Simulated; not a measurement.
Computed with DFT PBE, scalar-relativistic, plane waves, PAW. All cells share a 420 eV cutoff and Γ-centred k meshes spaced at most about 0.3 Å⁻¹ (2π included). No spin polarisation.

These are static total energies at zero pressure.

Two relaxed structures of Zr2TiO6:

A.

```
CELL_PARAMETERS angstrom
3.57788 0.00000 0.00000
-1.78894 3.09854 0.00000
0.00000 0.00000 8.59510
ATOMIC_POSITIONS crystal
Zr 0.33333 0.66667 0.67632
Zr 0.66667 0.33333 0.32368
Ti 0.00000 0.00000 0.00000
O 0.33333 0.66667 0.92873
O 0.66667 0.33333 0.58833
O 0.00000 0.00000 0.23618
O 0.00000 0.00000 0.76382
O 0.33333 0.66667 0.41167
O 0.66667 0.33333 0.07127
```

B.

```
CELL_PARAMETERS angstrom
3.08920 -1.82185 0.00000
3.08920 1.82185 0.00000
-0.09711 0.00000 8.57383
ATOMIC_POSITIONS crystal
Zr 0.65732 0.67674 0.67459
Zr 0.32326 0.34268 0.32541
Ti 0.07702 0.92299 0.00000
O 0.65141 0.69025 0.92634
O 0.32767 0.33664 0.58785
O 0.99557 0.00109 0.23703
O 0.99891 0.00443 0.76297
O 0.66336 0.67233 0.41215
O 0.30975 0.34859 0.07366
```

Problem. Which would you expect to be lower, and how large is the difference?

Solution. B is lower, by 10 meV/atom. The two are nearly one structure: a small distortion parts them. A has Zr and Ti ordered on fluorite sites, space group P-3m1 (No. 164), 10.6 Å³/atom and a gap of 1.92 eV on its mesh; B has Zr and Ti ordered on fluorite sites, space group C2 (No. 5), 10.7 Å³/atom and a gap of 2.14 eV. Counting O atoms around Ti and Zr (those within 1.25 times the shortest such distance or 1.15 times the sum of covalent radii, 1.27 where that leaves under three; a plus sign parts nearer from farther groups), A has Zr 8, Ti 8 and B has Zr 8, Ti 6+2. Origin: A, invented; B, invented, then shaken at random and relaxed again. Shaken at random and relaxed again, A falls into B, 10 meV/atom lower, so it is a saddle point or a shallow minimum. The lowest form computed isn't among them: it has space group C2 (No. 5), 13.2 Å³/atom and lies 58 meV/atom below the best shown.

Kohn–Sham gaps at this level usually fall short of measured ones. Cells without such a test can be saddle points. Some types were kept out of the candidates beforehand, so the set may lack a known form.
